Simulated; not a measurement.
CaMgF₄ (fluorite sites, P4/mmm): the band gap by level of theory

All numbers come from an electronic-structure code. The cell comes from a prototype generator: it can be a known phase or a hypothetical one. Spin polarisation is off.

The cell is a 6-atom cell of CaMgF₄ built on the fluorite structure (relaxed group P4/mmm); cell and atoms were relaxed with r2SCAN. It is tetragonal, P4/mmm (No. 123); conventional cell a = 3.654 Å, c = 5.249 Å, 11.68 Å³ an atom. Mg has 8 F at 2.20 Å; F has 2 Mg at 2.20 Å and 2 Ca at 2.30 Å; Ca has 8 F at 2.30 Å.

```cif
data_structure
_symmetry_space_group_name_H-M 'P 1'
_symmetry_Int_Tables_number 1
_cell_length_a 3.6540
_cell_length_b 3.6540
_cell_length_c 5.2490
_cell_angle_alpha 90.000
_cell_angle_beta 90.000
_cell_angle_gamma 90.000
_cell_volume 70.09
loop_
_atom_site_label
_atom_site_type_symbol
_atom_site_fract_x
_atom_site_fract_y
_atom_site_fract_z
_atom_site_occupancy
Mg1 Mg 0.00000 0.00000 0.00000 1
F1 F 0.00000 0.50000 0.76738 1
F2 F 0.00000 0.50000 0.23262 1
Ca1 Ca 0.50000 0.50000 0.50000 1
F3 F 0.50000 0.00000 0.23262 1
F4 F 0.50000 0.00000 0.76738 1
```

On this one geometry the levels give:

| level | k mesh | gap (eV) | kind | edges | least direct gap (eV) |
| --- | --- | --- | --- | --- | --- |
| PBE | 8×8×6 | 6.40 | indirect | M → Γ | 6.50 |
| r2SCAN | 8×8×6 | 7.15 | indirect | M → Γ | 7.24 |
| HSE06 | 4×4×4 | 8.57 | indirect | M → Γ | 8.64 |
| PBE0 | 4×4×4 | 9.33 | indirect | M → Γ | 9.40 |

PBE: smearing of 0.02 eV; the others have fixed occupations.
Wave cutoffs: 420 eV, 500 eV (r2SCAN).

The HSE06 gap is indirect, 8.57 eV (M to Γ), below the direct gap of 8.64 eV at Γ.

r2SCAN covers 35 % of the step from PBE to HSE06. All these functionals give a gap of the same kind, indirect.

On the PBEsol cell (a = 3.655 Å, c = 5.241 Å), with PBEsol: The zone-centre optical frequencies run from 57 to 431 cm⁻¹, none imaginary (the rest of the zone wasn't tested). With the long-range field the highest mode reaches 502 cm⁻¹. ε∞: 2.27 along x and y, 2.29 along z. With the ions relaxed, ε⁰ is 13.1 along x and y, 9.5 along z. Born charges, averaged over directions: Mg +2.19, F -1.13, Ca +2.34 e. The program notes that the ground state's band table doesn't vouch for all the bands that the response reads.

The meshes of the hybrids are coarse, so their gaps aren't converged to the digits shown.

Time and hardware: 8 timed runs behind this took 4.5 to 22 s of wall time each (median 11 s), on 2 threads of AMD EPYC 7R13 (Zen 3), plus one NVIDIA H100 GPU for 3 of the runs. For example: PBE band structure (6 atoms), 4.5 s on 2 threads; r2SCAN single point (6 atoms), 6.7 s on 2 threads; PBEsol relaxation (6 atoms), 8.6 s on 2 threads; PBE0 single point (6 atoms), 14 s on one NVIDIA H100 GPU, with 2 threads; HSE06 single point (6 atoms), 15 s on one NVIDIA H100 GPU, with 2 threads; PBEsol phonon run, 22 s on one NVIDIA H100 GPU, with 2 threads. Each time covers all that its run computed. The hosts were shared with other jobs. The program was a development build.
